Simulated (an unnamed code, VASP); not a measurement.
## InGa3N4 in VASP and in the unnamed code

The input INCAR:

```
SYSTEM = InGa3N4
ALGO = Normal
EDIFF = 1E-6
EDIFFG = -0.005
ENCUT = 600
GGA = PS
IBRION = 2
ISIF = 3
ISMEAR = 0
LASPH = .TRUE.
LCHARG = .FALSE.
LREAL = .FALSE.
LWAVE = .FALSE.
NELM = 100
NSW = 100
PREC = Accurate
SIGMA = 0.02
```

Contents of KPOINTS:

```
k-points
0
G
  8 6 6
  0 0 0
```

The input POSCAR:

```
InGa3N4
1.0
   -3.2597547864      0.0000000000      0.0000000000
    0.0000000000      0.0051281707     -5.3202932487
    0.0000000000     -5.6831973717      0.0054675885
In Ga N
1 3 4
Direct
    0.5000000000     -0.0004190147      0.1644869841
    0.0000000000      0.0031117493      0.6664049538
    1.0000000000      0.4987907205      0.3398555663
    0.5000000000      0.5007472951      0.8274773825
    0.5000000000      0.5959572033      0.1649732301
    0.0000000000      0.6310468838      0.6679959854
    1.0000000000      0.1379834274      0.3562228348
    0.5000000000      0.1327817353      0.8125830631
```

Input for the unnamed code:

```yaml
crystal:
  lattice:
    - [-3.2597547864, 0.0, 0.0]
    - [0.0, 0.0051281707, -5.3202932487]
    - [0.0, -5.6831973717, 0.0054675885]
  atoms:
    - { symbol: In, position: [0.5, -0.0004190147, 0.1644869841] }
    - { symbol: Ga, position: [0.0, 0.0031117493, 0.6664049538] }
    - { symbol: Ga, position: [1.0, 0.4987907205, 0.3398555663] }
    - { symbol: Ga, position: [0.5, 0.5007472951, 0.8274773825] }
    - { symbol: "N", position: [0.5, 0.5959572033, 0.1649732301] }
    - { symbol: "N", position: [0.0, 0.6310468838, 0.6679959854] }
    - { symbol: "N", position: [1.0, 0.1379834274, 0.3562228348] }
    - { symbol: "N", position: [0.5, 0.1327817353, 0.8125830631] }
basis:
  ecutwfc: 420
kpoints:
  mp_grid: { grid: [8, 6, 6] }
hamiltonian:
  xc: pbesol
scf:
  occupations: { method: gaussian, width: 0.02 }
output:
  forces: true
  stress: true
  eigenvalues: true
relax:
  adjacent_minimum: "off"
  f_tol: 0.005
  max_steps: 80
  cell: { stress_tol: 0.05 }
```

The cell was built by a generator and needn't be a form met in nature.

Alike in both runs: task relaxation of cell and atoms; functional PBEsol; k mesh 8 × 6 × 6; occupations gaussian, width 0.02 eV; no spin polarisation.

|  | VASP | unnamed code |
| --- | --- | --- |
| version | VASP 6.6.1 | unnamed code |
| potentials or method | VASP PAW PBE potentials, release 64 (In_d, Ga_d, N) | scalar-relativistic, plane waves, PAW |
| plane-wave cutoff (eV) | 600 | 420 |
| valence electrons in the cell | 72 | 72 |

```csv
,VASP,unnamed code,unnamed code less VASP
"gap on the k mesh at the Fermi level, each at its own relaxed structure (eV)",0.96,0.95,-0.008
relaxed volume (Å³/atom),12.32,12.33,+0.014
relaxed cell length with the largest relative difference (Å),3.259,3.260,+0.0013
```

Caveats: the PAW data sets were made with another functional, which shifts forces and pressure a little (VASP); spin-orbit coupling is left out, which moves the levels of the heavy elements. PBEsol gaps usually lie below the measured ones, often by a third to a half.

How long it took:

|  | VASP | unnamed code |
| --- | --- | --- |
| wall time | not given | 97 s |
| run on | 1 core | 2 threads |
| processor | AMD EPYC 9R45 (Zen 5) | Arm Neoverse V1 |
| launch command | `mpirun -np 1 vasp_std > vasp.out` | `dft run input.yaml --threads 2 --pin off --max-ram 5120MiB --backend cpu --events-out ev --progress --plain --runs-dir out` |

Each time is that of a single run on a host shared with other jobs, which can slow it. The unnamed code's time covers its whole relaxation, of 4 steps. The unnamed code was a development build. These times show the scale of the cost.
